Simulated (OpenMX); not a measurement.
# HPbNO4 (Pmmn) in OpenMX: reference runs

Reference runs on HPbNO4: the cell as given.

Everything below comes from runs of OpenMX 3.8.5. Logs are shortened: lines on timing, memory, paths and dates and some standing lists are left out, and cuts for length are marked.

### 1 The crystal as given

The structure is orthorhombic, space group Pmmn (No. 59). The conventional cell has a = 4.925 Å, b = 5.597 Å, c = 7.243 Å, α = 90.00°, β = 90.00°, γ = 90.00°. H (site symmetry mm2) is surrounded by 1 O at 0.97 Å. Pb (site symmetry mm2) has 6 O at 2.55 to 2.80 Å as nearest neighbours. N (site symmetry mm2) has 3 O at 1.22 to 1.29 Å as nearest neighbours. O (site symmetry mm2) is surrounded by 1 H at 0.97 Å. O (site symmetry m) has 1 N at 1.29 Å as nearest neighbours. Around O (site symmetry mm2) lie 1 N at 1.22 Å.

The cell was built by a generator and needn't be a form met in nature.

### 2 Single point, PBE

HPbNO4.dat

```
System.CurrrentDirectory             ./
System.Name                          HPbNO4
DATA.PATH                            ./DFT_DATA13
level.of.stdout                      1
level.of.fileout                     0
Species.Number                       4
<Definition.of.Atomic.Species
  H   H6.0-s2p1              H_PBE13
  Pb  Pb8.0-s3p2d2f1         Pb_PBE13
  N   N6.0-s2p2d1            N_PBE13
  O   O6.0-s2p2d1            O_PBE13
Definition.of.Atomic.Species>

Atoms.Number                         14
Atoms.SpeciesAndCoordinates.Unit     FRAC
<Atoms.SpeciesAndCoordinates
    1  H     0.0000000000    0.5000000000    0.1931700000   0.500  0.500
    2  H     0.5000000000    0.0000000000    0.8068300000   0.500  0.500
    3  Pb    0.5000000000    0.5000000000    0.9525700000   7.000  7.000
    4  Pb    0.0000000000    0.0000000000    0.0474300000   7.000  7.000
    5  N     0.0000000000    0.0000000000    0.6365400000   2.500  2.500
    6  N     0.5000000000    0.5000000000    0.3634600000   2.500  2.500
    7  O     0.0000000000    0.5000000000    0.0586000000   3.000  3.000
    8  O     0.5000000000    0.0000000000    0.9414000000   3.000  3.000
    9  O     0.0000000000    0.1956900000    0.7299500000   3.000  3.000
   10  O     0.0000000000    0.8043100000    0.7299500000   3.000  3.000
   11  O     0.0000000000    0.0000000000    0.4675000000   3.000  3.000
   12  O     0.5000000000    0.6956900000    0.2700500000   3.000  3.000
   13  O     0.5000000000    0.3043100000    0.2700500000   3.000  3.000
   14  O     0.5000000000    0.5000000000    0.5325000000   3.000  3.000
Atoms.SpeciesAndCoordinates>

Atoms.UnitVectors.Unit               Ang
<Atoms.UnitVectors
     4.9245300000    0.0000000000    0.0000000000
     0.0000000000    5.5972000000    0.0000000000
     0.0000000000    0.0000000000    7.2434700000
Atoms.UnitVectors>

scf.XcType                           GGA-PBE
scf.SpinPolarization                 off
scf.ElectronicTemperature            580.226
scf.energycutoff                     500.0
scf.maxIter                          100
scf.EigenvalueSolver                 band
scf.Kgrid                            7 5 5
scf.Mixing.Type                      rmm-diisk
scf.Init.Mixing.Weight               0.05
scf.Min.Mixing.Weight                0.001
scf.Max.Mixing.Weight                0.3
scf.Mixing.History                   25
scf.Mixing.StartPulay                8
scf.criterion                        1.0e-8
scf.stress.tensor                    on
MD.Type                              nomd
```

Potentials or basis: OpenMX 2013 PBE set, H6.0-s2p1, Pb8.0-s3p2d2f1, N6.0-s2p2d1, O6.0-s2p2d1, grid cutoff 500 Ry.

The run is started by

```bash
$ openmx HPbNO4.dat -nt 1 > HPbNO4.std
```

HPbNO4.out:

```text
Required cutoff energy (Ryd) for 3D-grids = 500.0000
      Used cutoff energy (Ryd) for 3D-grids = 466.8017, 496.2299, 505.8956
  Num. of grids of a-, b-, and c-axes = 64, 75, 98

  Num.Grid1.    64
  Num.Grid2.    75
  Num.Grid3.    98

  Cell_Volume =   1347.344910032414 (Bohr^3)
  GridVol     =      0.002864253635 (Bohr^3)
  Cell vectors (bohr) of the grid cell (gtv)
    gtv_a =  0.145406442540,  0.000000000000,  0.000000000000
    gtv_b =  0.000000000000,  0.141028990710,  0.000000000000
    gtv_c =  0.000000000000,  0.000000000000,  0.139675239862
    |gtv_a| =  0.145406442540
    |gtv_b| =  0.141028990710
    |gtv_c| =  0.139675239862

***********************************************************

***********************************************************
                  SCF history at MD= 1
***********************************************************

   SCF=   1  NormRD=  1.000000000000  Uele= -55.808305333225
   SCF=   2  NormRD=  6.749027819641  Uele= -55.469200790839
   SCF=   3  NormRD=  6.732938709244  Uele= -55.463239220758
   SCF=   4  NormRD=  3.632115236212  Uele= -54.264923893125
   SCF=   5  NormRD=  2.214148765187  Uele= -53.549388019736
   SCF=   6  NormRD=  1.492902632535  Uele= -53.326184817134
   SCF=   7  NormRD=  1.011414716977  Uele= -53.231499079502
   SCF=   8  NormRD=  0.691812228171  Uele= -53.186970375878
   SCF=   9  NormRD=  0.048025524732  Uele= -53.131869126184
   SCF=  10  NormRD=  0.032001106062  Uele= -53.123648404772
   SCF=  11  NormRD=  0.019195591104  Uele= -53.119424125782
   SCF=  12  NormRD=  0.004332557174  Uele= -53.122312618411
   SCF=  13  NormRD=  0.003677210405  Uele= -53.121954743257
   SCF=  14  NormRD=  0.000571468183  Uele= -53.121512011336
   SCF=  15  NormRD=  0.000230569251  Uele= -53.121611520998
   SCF=  16  NormRD=  0.000025730861  Uele= -53.121560343325
   SCF=  17  NormRD=  0.000004190716  Uele= -53.121560735675
   SCF=  18  NormRD=  0.000004311398  Uele= -53.121561064515
   SCF=  19  NormRD=  0.000001835544  Uele= -53.121560542784
   SCF=  20  NormRD=  0.000000220199  Uele= -53.121560085617
   SCF=  21  NormRD=  0.000000040490  Uele= -53.121560158428
   SCF=  22  NormRD=  0.000000014471  Uele= -53.121560167177

***********************************************************
        Total energy (Hartree) at MD = 1
***********************************************************

  Uele.        -53.121560167177

  Ukin.        179.365734116446
  UH0.       -3219.345061284700
  UH1.           0.235304315104
  Una.        -172.792551084094
  Unl.           3.840531429895
  Uxc0.        -32.593138098146
  Uxc1.        -32.593138098146
  Ucore.      2992.657812236316
  Uhub.          0.000000000000
  Ucs.           0.000000000000
  Uzs.           0.000000000000
  Uzo.           0.000000000000
  Uef.           0.000000000000
  UvdW           0.000000000000
  Utot.       -281.224506467324

  Note:
[... 19 lines left out ...]
  (see also PRB 72, 045121(2005) for the energy contributions)

  Chemical potential (Hartree)      -0.195312500000

***********************************************************
           Eigenvalues (Hartree) of SCF KS-eq.
***********************************************************

   Chemical Potential (Hatree) =  -0.19531250000000
   Number of States            =  87.99999999999994
   Eigenvalues
              Up-spin           Down-spin

   kloop=0
   k1=  -0.42857 k2=  -0.40000 k3=  -0.40000
[... 199 lines left out ...]
  px          0    0.036999214  0.036999214   0.073998428   0.000000000
  py          0    0.039500774  0.039500774   0.079001548   0.000000000
  pz          0    0.024105949  0.024105949   0.048211897   0.000000000
   sum over m      0.100605937  0.100605937   0.201211873   0.000000000
   sum over m+mul  0.100605937  0.100605937   0.201211873   0.000000000
[... 30 lines left out ...]
   sum over m      0.018126383  0.018126383   0.036252766   0.000000000
   sum over m+mul  0.491141541  0.491141541   0.982283083   0.000000000
  d3z^2-r^2   0    1.000074020  1.000074020   2.000148041   0.000000000
  dx^2-y^2    0    0.999601370  0.999601370   1.999202741   0.000000000
  dxy         0    0.999430762  0.999430762   1.998861523   0.000000000
  dxz         0    1.000122989  1.000122989   2.000245978   0.000000000
  dyz         0    0.999804645  0.999804645   1.999609289   0.000000000
   sum over m      4.999033786  4.999033786   9.998067572   0.000000000
  d3z^2-r^2   1    0.033697886  0.033697886   0.067395771   0.000000000
  dx^2-y^2    1    0.044641886  0.044641886   0.089283773   0.000000000
  dxy         1    0.012954416  0.012954416   0.025908831   0.000000000
  dxz         1    0.026748101  0.026748101   0.053496203   0.000000000
  dyz         1    0.032947572  0.032947572   0.065895145   0.000000000
   sum over m      0.150989861  0.150989861   0.301979722   0.000000000
   sum over m+mul  5.150023647  5.150023647  10.300047294   0.000000000
  f5z^2-3r^2  0    0.002737604  0.002737604   0.005475208   0.000000000
  f5xz^2-xr^2 0    0.000493689  0.000493689   0.000987377   0.000000000
  f5yz^2-yr^2 0    0.009360601  0.009360601   0.018721201   0.000000000
  fzx^2-zy^2  0    0.003169406  0.003169406   0.006338812   0.000000000
  fxyz        0   -0.000329889 -0.000329889  -0.000659777   0.000000000
  fx^3-3*xy^2 0    0.001981277  0.001981277   0.003962555   0.000000000
  f3yx^2-y^3  0    0.002357452  0.002357452   0.004714903   0.000000000
   sum over m      0.019770140  0.019770140   0.039540279   0.000000000
   sum over m+mul  0.019770140  0.019770140   0.039540279   0.000000000

    4   Pb          Up spin      Down spin     Sum           Diff
            multiple
  s           0    0.993418789  0.993418789   1.986837577   0.000000000
   sum over m      0.993418789  0.993418789   1.986837577   0.000000000
  s           1    0.002464292  0.002464292   0.004928584   0.000000000
   sum over m      0.002464292  0.002464292   0.004928584   0.000000000
  s           2    0.005326939  0.005326939   0.010653878   0.000000000
   sum over m      0.005326939  0.005326939   0.010653878   0.000000000
   sum over m+mul  1.001210019  1.001210019   2.002420039   0.000000000
  px          0    0.153494827  0.153494827   0.306989653   0.000000000
  py          0    0.156874540  0.156874540   0.313749080   0.000000000
  pz          0    0.162645721  0.162645721   0.325291442   0.000000000
   sum over m      0.473015088  0.473015088   0.946030175   0.000000000
  px          1    0.006311896  0.006311896   0.012623793   0.000000000
  py          1    0.006125679  0.006125679   0.012251358   0.000000000
  pz          1    0.005691806  0.005691806   0.011383611   0.000000000
   sum over m      0.018129381  0.018129381   0.036258762   0.000000000
   sum over m+mul  0.491144469  0.491144469   0.982288938   0.000000000
  d3z^2-r^2   0    1.000074122  1.000074122   2.000148243   0.000000000
  dx^2-y^2    0    0.999605336  0.999605336   1.999210671   0.000000000
  dxy         0    0.999431226  0.999431226   1.998862452   0.000000000
  dxz         0    1.000122774  1.000122774   2.000245547   0.000000000
  dyz         0    0.999803400  0.999803400   1.999606801   0.000000000
   sum over m      4.999036857  4.999036857   9.998073715   0.000000000
  d3z^2-r^2   1    0.033699954  0.033699954   0.067399907   0.000000000
  dx^2-y^2    1    0.044643027  0.044643027   0.089286055   0.000000000
  dxy         1    0.012951320  0.012951320   0.025902640   0.000000000
  dxz         1    0.026745095  0.026745095   0.053490189   0.000000000
  dyz         1    0.032946348  0.032946348   0.065892695   0.000000000
   sum over m      0.150985743  0.150985743   0.301971486   0.000000000
   sum over m+mul  5.150022600  5.150022600  10.300045201   0.000000000
  f5z^2-3r^2  0    0.002737634  0.002737634   0.005475269   0.000000000
  f5xz^2-xr^2 0    0.000493697  0.000493697   0.000987393   0.000000000
  f5yz^2-yr^2 0    0.009360554  0.009360554   0.018721108   0.000000000
  fzx^2-zy^2  0    0.003169352  0.003169352   0.006338704   0.000000000
  fxyz        0   -0.000329874 -0.000329874  -0.000659748   0.000000000
  fx^3-3*xy^2 0    0.001981291  0.001981291   0.003962582   0.000000000
  f3yx^2-y^3  0    0.002357677  0.002357677   0.004715354   0.000000000
   sum over m      0.019770330  0.019770330   0.039540661   0.000000000
   sum over m+mul  0.019770330  0.019770330   0.039540661   0.000000000

    5    N          Up spin      Down spin     Sum           Diff
            multiple
  s           0    0.548772706  0.548772706   1.097545412   0.000000000
   sum over m      0.548772706  0.548772706   1.097545412   0.000000000
  s           1    0.031025100  0.031025100   0.062050200   0.000000000
   sum over m      0.031025100  0.031025100   0.062050200   0.000000000
   sum over m+mul  0.579797806  0.579797806   1.159595613   0.000000000
  px          0    0.575342917  0.575342917   1.150685834   0.000000000
  py          0    0.385528075  0.385528075   0.771056150   0.000000000
  pz          0    0.366713330  0.366713330   0.733426660   0.000000000
   sum over m      1.327584322  1.327584322   2.655168644   0.000000000
  px          1   -0.009321775 -0.009321775  -0.018643551   0.000000000
  py          1    0.037757237  0.037757237   0.075514474   0.000000000
  pz          1    0.041705633  0.041705633   0.083411266   0.000000000
[... 212 lines left out ...]
   sum over m      2.239225243  2.239225243   4.478450486   0.000000000
  px          1   -0.000940922 -0.000940922  -0.001881844   0.000000000
  py          1    0.002322618  0.002322618   0.004645236   0.000000000
  pz          1   -0.008661932 -0.008661932  -0.017323864   0.000000000
   sum over m     -0.007280236 -0.007280236  -0.014560472   0.000000000
   sum over m+mul  2.231945007  2.231945007   4.463890014   0.000000000
  d3z^2-r^2   0    0.016062565  0.016062565   0.032125130   0.000000000
  dx^2-y^2    0   -0.000030991 -0.000030991  -0.000061982   0.000000000
  dxy         0   -0.000151300 -0.000151300  -0.000302601   0.000000000
  dxz         0    0.007774722  0.007774722   0.015549443   0.000000000
  dyz         0    0.006269290  0.006269290   0.012538579   0.000000000
   sum over m      0.029924285  0.029924285   0.059848571   0.000000000
   sum over m+mul  0.029924285  0.029924285   0.059848571   0.000000000

***********************************************************
       xyz-coordinates (Ang) and forces (Hartree/Bohr)
***********************************************************

<coordinates.forces
  14
    1     H     0.00000   2.79860   1.39922   0.000000000644  0.000000000046  0.001656896740
    2     H     2.46226   0.00000   5.84425   0.000000000358 -0.000000000046 -0.001654185227
    3    Pb     2.46226   2.79860   6.89991  -0.000000000101  0.000000000045 -0.000895491781
    4    Pb     0.00000   0.00000   0.34356   0.000000000222 -0.000000000045  0.000807837741
    5     N     0.00000   0.00000   4.61076   0.000000000043 -0.000000000077  0.010171658553
    6     N     2.46226   2.79860   2.63271   0.000000000586  0.000000000078 -0.010159956303
    7     O     0.00000   2.79860   0.42447  -0.000000000672 -0.000000000048 -0.001123809554
    8     O     2.46226   0.00000   6.81900  -0.000000000378  0.000000000047  0.001099649275
    9     O     0.00000   1.09532   5.28737   0.000000000216  0.016237960992  0.008220188163
   10     O     0.00000   4.50188   5.28737  -0.000000000144 -0.016237960789  0.008220188117
   11     O     0.00000   0.00000   3.38632  -0.000000000306 -0.000000000047 -0.026829638223
   12     O     2.46226   3.89392   1.95610   0.000000000101  0.016523990813 -0.008150351684
   13     O     2.46226   1.70328   1.95610  -0.000000000258 -0.016523991016 -0.008150351730
   14     O     2.46226   2.79860   3.85715  -0.000000000314  0.000000000047  0.026833641100
coordinates.forces>

***********************************************************
       Fractional coordinates of the final structure
***********************************************************

     1      H     0.00000000000000   0.50000000000000   0.19317000000000
     2      H     0.50000000000000   0.00000000000000   0.80683000000000
     3     Pb     0.50000000000000   0.50000000000000   0.95257000000000
     4     Pb     0.00000000000000   0.00000000000000   0.04743000000000
     5      N     0.00000000000000   0.00000000000000   0.63654000000000
     6      N     0.50000000000000   0.50000000000000   0.36346000000000
     7      O     0.00000000000000   0.50000000000000   0.05860000000000
     8      O     0.50000000000000   0.00000000000000   0.94140000000000
     9      O     0.00000000000000   0.19569000000000   0.72995000000000
    10      O     0.00000000000000   0.80431000000000   0.72995000000000
    11      O     0.00000000000000   0.00000000000000   0.46750000000000
    12      O     0.50000000000000   0.69569000000000   0.27005000000000
    13      O     0.50000000000000   0.30431000000000   0.27005000000000
    14      O     0.50000000000000   0.50000000000000   0.53250000000000
```

Wall time 25 min (1 thread of AMD EPYC, shared host); peak memory 3.1 GiB.

What came out:

| Item | Value |
| --- | --- |
| Free energy | -7652.5087 eV |
| Pressure | 2.1 GPa |
| Largest force | 1.380 eV/Å |
| Band gap on the k mesh | 2.77 eV, indirect (least direct gap 2.94 eV) |
| Mulliken charges | H +0.27; Pb +0.68; N +0.65; O -0.55, -0.35, -0.34 e |

Forces on the atoms (eV/Å):
```
H    0.000  0.000  0.085
H    0.000  0.000 -0.085
Pb   0.000  0.000 -0.046
Pb   0.000  0.000  0.042
N    0.000  0.000  0.523
N    0.000  0.000 -0.522
O    0.000  0.000 -0.058
O    0.000  0.000  0.057
O    0.000  0.835  0.423
O    0.000 -0.835  0.423
O    0.000  0.000 -1.380
O    0.000  0.850 -0.419
O    0.000 -0.850 -0.419
O    0.000  0.000  1.380
```

Caveat: Mulliken charges move with the basis; spin-orbit coupling is left out, which as a rule narrows the gap of such compounds by several tenths of an eV; an odd mesh through Γ misses points on the zone boundary, where band edges often lie; the basis of atomic orbitals isn't converged, which shifts pressures, moduli and gaps; forces of over 1 eV/Å show positions far from the minimum, so gaps and moduli don't describe the material at rest. A hybrid or GW would open this gap; PBE tends to underestimate it.
